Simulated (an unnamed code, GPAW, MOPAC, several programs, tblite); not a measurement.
# SnTe (GeS-type puckered monolayer) from semi-empirical methods to plane-wave DFT

SnTe (GeS-type puckered monolayer), relaxed with r2SCAN in the unnamed code, was computed with several methods. In-plane lattice: a = 4.724 Å, b = 4.494 Å, γ = 90.0°; thickness between the outer nuclei 3.00 Å. Around Sn lie 5 Te at 2.90–3.50 Å; around Te lie 5 Sn at 2.90–3.50 Å. The calculation is spin-unpolarised, and the structure need not be a phase that has been made.

```yaml
crystal:
  lattice:
    - [4.72394, 0.00000, 0.00000]
    - [0.00000, 4.49377, 0.00000]
    - [0.00000, 0.00000, 29.41682]
  atoms:
    - { symbol: Sn, position: [0.08359, 0.00000, 0.37013] }
    - { symbol: Te, position: [0.51641, 0.50000, 0.37387] }
    - { symbol: Sn, position: [0.58359, 0.50000, 0.27576] }
    - { symbol: Te, position: [0.01641, 0.00000, 0.27202] }
```
Two periodic directions, a and b.

Gaps and times are for a single point on this cell. Times are rough, from shared hosts (Arm Neoverse V1), and each method has its own mesh and cell size. PM6 (MOPAC), PM7 (MOPAC), GFN1-xTB (tblite), GFN2-xTB (tblite) treat a cluster of cells at its zone centre, which samples few k points: where these miss a band edge, the gap comes out too large for that reason alone. Gaps from k meshes are read at a limited set of points (mesh, symmetry points, PBE's band edges), so each method's own least gap may be somewhat smaller. xTB and the PM methods were fitted mostly to molecules, and can miss a solid's gap by electronvolts. Minimal bases can be far off for gaps. GLLB-SC's gap includes the derivative discontinuity. d marks a direct gap, i an indirect one (no mark: not told apart).

| method | kind | gap (eV) | atoms computed | processor time |
| --- | --- | --- | --- | --- |
| PM7 (MOPAC) | semi-empirical | 7.66 | 16 | – |
| PM6 (MOPAC) | semi-empirical | 4.74 | 16 | – |
| GFN1-xTB (tblite) | tight binding | 2.25 | 16 | – |
| GFN2-xTB (tblite) | tight binding | 2.17 | 16 | – |
| light PBE (260 eV and a coarse mesh) | light plane-wave | 0.85 i | 4 | 6.7 s |
| PBE/single zeta (GPAW) | small basis | 0.92 i | 4 | – |
| PBE | semilocal | 0.87 i | 4 | 45 s |
| r2SCAN | semilocal | 1.04 i | 4 | 2.1 min |
| GLLB-SC (GPAW) | model potential | 1.46 | 4 | – |

Against r2SCAN (1.04 eV) and with closed or daggered gaps left aside, the nearest gap at the points sampled is that of PBE/single zeta (GPAW) (-0.12 eV) and the farthest that of PM7 (MOPAC) (+6.62 eV). r2SCAN is only a yardstick of convenience: semilocal gaps usually lie below measured ones, which GLLB-SC and hybrids aim to mend.

No spin-orbit coupling is included; it can move band edges with weight on the heavy atoms by tenths of an eV.
